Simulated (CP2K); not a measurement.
An input for CP2K 2026.2 (NaTmO2):

File natmo2_scf.inp:

```
&GLOBAL
  PROJECT natmo2_scf
  RUN_TYPE ENERGY_FORCE
  PRINT_LEVEL LOW
&END GLOBAL
&FORCE_EVAL
  METHOD QS
  STRESS_TENSOR ANALYTICAL
  &DFT
    BASIS_SET_FILE_NAME BASIS_MOLOPT
    BASIS_SET_FILE_NAME BASIS_MOLOPT_UCL
    POTENTIAL_FILE_NAME GTH_POTENTIALS
    UKS T
    MULTIPLICITY 3
    PLUS_U_METHOD MULLIKEN_CHARGES
    &MGRID
      CUTOFF 1300
      REL_CUTOFF 60
      NGRIDS 5
    &END MGRID
    &QS
      METHOD GPW
      EPS_DEFAULT 1.0E-9
    &END QS
    &KPOINTS
      SCHEME MONKHORST-PACK 7 7 7
      GAMMA_CENTERED T
      SYMMETRY T
      SYMMETRY_BACKEND SPGLIB
    &END KPOINTS
    &SCF
      SCF_GUESS ATOMIC
      EPS_SCF 1.0E-6
      MAX_SCF 150
      ADDED_MOS 19 21
      CHOLESKY OFF
      EPS_EIGVAL 1.0E-7
      &DIAGONALIZATION ON
        ALGORITHM STANDARD
      &END DIAGONALIZATION
      &MIXING ON
        METHOD BROYDEN_MIXING
        ALPHA 0.2
        BETA 1.5
        NBUFFER 10
      &END MIXING
      &SMEAR ON
        METHOD GAUSSIAN
        SIGMA [eV] 0.05
        FIXED_MAGNETIC_MOMENT 1.0
      &END SMEAR
    &END SCF
    &XC
      &XC_FUNCTIONAL
        &GGA_X_PBE
        &END GGA_X_PBE
        &GGA_C_PBE
        &END GGA_C_PBE
      &END XC_FUNCTIONAL
    &END XC
    &PRINT
      &KPOINTS ON
      &END KPOINTS
      &MULLIKEN ON
      &END MULLIKEN
      &MO ON
        ENERGIES T
        OCCUPATION_NUMBERS T
        &EACH
          QS_SCF 0
        &END EACH
        ADD_LAST NUMERIC
      &END MO
      &LOWDIN ON
      &END LOWDIN
      &HIRSHFELD ON
        SHAPE_FUNCTION DENSITY
      &END HIRSHFELD
      &PLUS_U ON
        &EACH
          QS_SCF 0
        &END EACH
        ADD_LAST NUMERIC
      &END PLUS_U
    &END PRINT
  &END DFT
  &SUBSYS
    &CELL
      A 6.2696567102 0.0000000000 0.0000000000
      B 5.4056513298 3.1760870524 0.0000000000
      C 5.4056513327 1.4705238739 2.8151533671
      PERIODIC XYZ
    &END CELL
    &COORD
      SCALED
      Na  0.5000000000 0.5000000000 0.5000000000
      Tm  0.0000000000 0.0000000000 0.0000000000
      O   0.2667000000 0.2667000000 0.2667000000
      O   0.7333000000 0.7333000000 0.7333000000
    &END COORD
    &KIND Na
      BASIS_SET DZVP-MOLOPT-SR-GTH-q9
      POTENTIAL GTH-PBE-q9
    &END KIND
    &KIND Tm
      BASIS_SET DZVP-MOLOPT-SR-GTH-q23
      POTENTIAL GTH-PBE-q23
      MAGNETIZATION 2.0
      &DFT_PLUS_U
        L 3
        U_MINUS_J [eV] 5.0
      &END DFT_PLUS_U
    &END KIND
    &KIND O
      BASIS_SET DZVP-MOLOPT-SR-GTH-q6
      POTENTIAL GTH-PBE-q6
    &END KIND
    &PRINT
      &ATOMIC_COORDINATES ON
      &END ATOMIC_COORDINATES
      &CELL ON
      &END CELL
    &END PRINT
  &END SUBSYS
  &PRINT
    &FORCES ON
    &END FORCES
    &STRESS_TENSOR ON
    &END STRESS_TENSOR
  &END PRINT
&END FORCE_EVAL
```

Potentials or basis: GTH_POTENTIALS Na GTH-PBE-q9, Tm GTH-PBE-q23, O GTH-PBE-q6; DZVP-MOLOPT-SR-GTH basis.

Launch:

```bash
$ OMP_NUM_THREADS=2 cp2k.psmp -i natmo2_scf.inp -o natmo2_scf.out
```

Does this run start?

The run stopped without a result. It printed:

natmo2_scf.out:

```text

 CP2K| version string:                                       CP2K version 2026.2
 CP2K| Input file name                                            natmo2_scf.inp

 GLOBAL| Force Environment number                                              1
 GLOBAL| Basis set file name                                        BASIS_MOLOPT
 GLOBAL| Potential file name                                      GTH_POTENTIALS
 GLOBAL| MM Potential file name                                     MM_POTENTIAL
 GLOBAL| Coordinate file name                                      __STD_INPUT__
 GLOBAL| Method name                                                        CP2K
[... 36 lines left out ...]
 *******************************************************************************
 *   ___                                                                       *
 *  /   \                                                                      *
 * [ABORT]                                                                     *
 *  \___/        Magnetization value cannot be imposed for this atom type      *
 *    |                                                                        *
 *  O/|                                                                        *
 * /| |                                                                        *
 * / \                                                    qs_kind_types.F:3524 *
 *******************************************************************************

 ===== Routine Calling Stack =====

            1 CP2K
```

Timing: the PBE+U single point behind this (4 atoms in its input) lasted 1 s of wall time on 2 threads of AMD EPYC 7B13 (Zen 3). The host was shared, so the time is rough.
